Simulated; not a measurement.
Level of theory: DFT PBE, scalar-relativistic, plane waves, PAW. Cutoff 420 eV, Γ-centred meshes of about 0.25 Å⁻¹ or finer for metals and 0.3 Å⁻¹ for insulators (2π included), Gaussian smearing. No spin polarisation.

Temperature and zero-point effects are left out.

Two relaxed structures of CaLu2Pd3C3:

1.

```
Ca Lu Pd C
1.0
     5.57938    0.00000    0.00000
    -2.78969    4.83188    0.00000
     0.00000    0.00000    5.10900
Ca Lu Pd C
1 2 3 3
Direct
  0.00000 0.00000 0.00000
  0.33333 0.66667 0.50000
  0.66667 0.33333 0.50000
  0.48835 0.00000 0.00000
  0.51165 0.51165 0.00000
  0.00000 0.48835 0.00000
  0.15434 0.00000 0.50000
  0.84566 0.84566 0.50000
  0.00000 0.15434 0.50000
```

2.

```
Ca Lu Pd C
1.0
     7.38767    0.00000    0.00000
    -3.69384    6.39791    0.00000
     0.00000    0.00000    3.90999
Ca Lu Pd C
1 2 3 3
Direct
  0.00000 0.00000 0.50000
  0.33333 0.66667 0.00000
  0.66667 0.33333 0.00000
  0.37659 0.00000 0.50000
  0.62341 0.62341 0.50000
  0.00000 0.37659 0.50000
  0.35895 0.00000 0.00000
  0.64105 0.64105 0.00000
  0.00000 0.35895 0.00000
```

Question: Which would you expect to be lower, and how large is the difference?

Answer: Cell 1 is lower, by 173 meV/atom. Cell 1 has space group P-62m (No. 189), 15.3 Å³/atom and no gap on its mesh; cell 2 has space group P-62m (No. 189), 20.5 Å³/atom and no gap. Counting C atoms around Ca, Lu and Pd (those within 1.25 times the shortest such distance or 1.15 times the sum of covalent radii; a plus sign parts nearer from farther groups; the shortest distance is added where it is long for a bond), cell 1 has Ca 6, Lu 3, Pd 2+4 from 3.2 Å and cell 2 has Ca 6 from 3.3 Å, Lu 3, Pd 2. Cell 1 holds C–C units of three or more atoms (shortest 1.49 Å); in cell 2 the shortest C–C distance is 3.91 Å. The denser one is the lower, and pressure would at first widen the difference. Both come from trial cells of a structure search.

Trial moments fell under 0.15 μB along the way in P-62m; another start might hold them. Cells relaxed within their symmetry can be saddle points.

Wall-clock times, where recorded: PBE single point (2 runs, 9 atoms), 1.7 to 3.1 min each on one thread; PBE cell relaxation (2 runs, 9 atoms), 6.1 to 10 min each on one thread; PBE phonon run, 14 min on 3 threads. They ran on Intel Xeon at 2.5 GHz (Skylake/Cascade Lake). Launch command of the longest: `dft run input.yaml --threads 3 --pin off --max-ram 7680MiB --backend cpu --events-out ev --progress --plain --runs-dir out`. This isn't a like-for-like benchmark. The hosts were shared, and the program was a development build.
